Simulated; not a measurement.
Theory: DFT PBE, scalar-relativistic, plane waves, PAW. All cells share a 420 eV cutoff and Γ-centred k meshes spaced about 0.3 Å⁻¹ or finer (0.25 for metals, 2π included). No spin polarisation.

Temperature and zero-point effects are left out.

Two forms of In3BiN2 were relaxed alike.

A.

```
In Bi N
1.0
     3.47794    0.00000    0.00000
     0.00000    3.25397    5.37794
     0.00000   -3.25397    5.37794
In Bi N
3 1 2
Direct
  0.50000 0.23201 0.23201
  0.00000 0.23064 0.71950
  0.00000 0.71950 0.23064
  0.50000 0.76542 0.76542
  0.00000 0.11257 0.11257
  0.50000 0.43985 0.43985
```

B.

```
In Bi N
1.0
     3.07675   -5.84479    0.00000
     3.07675    5.84479    0.00000
     0.00000    0.00000    3.25460
In Bi N
3 1 2
Direct
  0.50000 0.50000 0.50000
  0.00000 0.50000 0.00000
  0.50000 0.00000 0.00000
  0.00000 0.00000 0.00000
  0.30718 0.69282 0.50000
  0.69282 0.30718 0.50000
```

Question: Which is lower in energy, and by how much?

Answer: A is lower, by 32 meV/atom. A has space group Amm2 (No. 38), 20.3 Å³/atom and no gap on its mesh; B has space group Cmmm (No. 65), 19.5 Å³/atom and no gap. Counting N atoms around Bi and In (those within 1.25 times the shortest such distance or 1.15 times the sum of covalent radii; the shortest distance is added where it is long for a bond; a slash parts the counts of unlike sites), A has In 3, Bi 9 from 3.5 Å and B has In 2/4, Bi 12 from 3.9 Å. The lower one is the more open, so pressure narrows the difference. Even the lower one lies +0.38 eV/atom against the reference forms of the elements (uncorrected), so neither is stable at this level. In A, around In on a site of symmetry mm2 lie 3 N at 2.16–2.24 Å and 2 Bi at 3.27 Å; Bi is surrounded by 6 In at 3.27–3.30 Å, 2 Bi at 3.48 Å, 1 N at 3.50 Å and 2 N at 3.76 Å; around N on its first site lie 4 In at 2.16–2.23 Å; 2 more sites not described. In B, In on a site of symmetry mmm has 2 N at 2.25 Å, 2 In at 3.25 Å and 4 Bi at 3.48 Å; Bi has 2 Bi at 3.25 Å and 8 In at 3.30–3.48 Å; N is surrounded by 5 In at 2.25–2.34 Å; 1 more site not described. Both come from trial cells of a structure search, whose lowest cell (P1, 54.0 Å³/atom) lies 144 meV/atom below the lower of the two.

These runs have no spin–orbit coupling, which can matter for Bi. Cells relaxed within their symmetry can be saddle points. Some types were kept out of the candidates beforehand, so the set may lack a known form.

Time and hardware: 3 of the runs behind this (PBE cell relaxation; inputs of 6 atoms) took 2.7 to 7.4 min of wall time each, on 1 to 4 threads of Arm Neoverse V1. Launch command of the longest: `dft run input.yaml --threads 4 --pin off --max-ram 10240MiB --backend cpu --events-out ev --progress --plain --runs-dir out`. The hosts were shared, so the times are rough. The program was a development build.
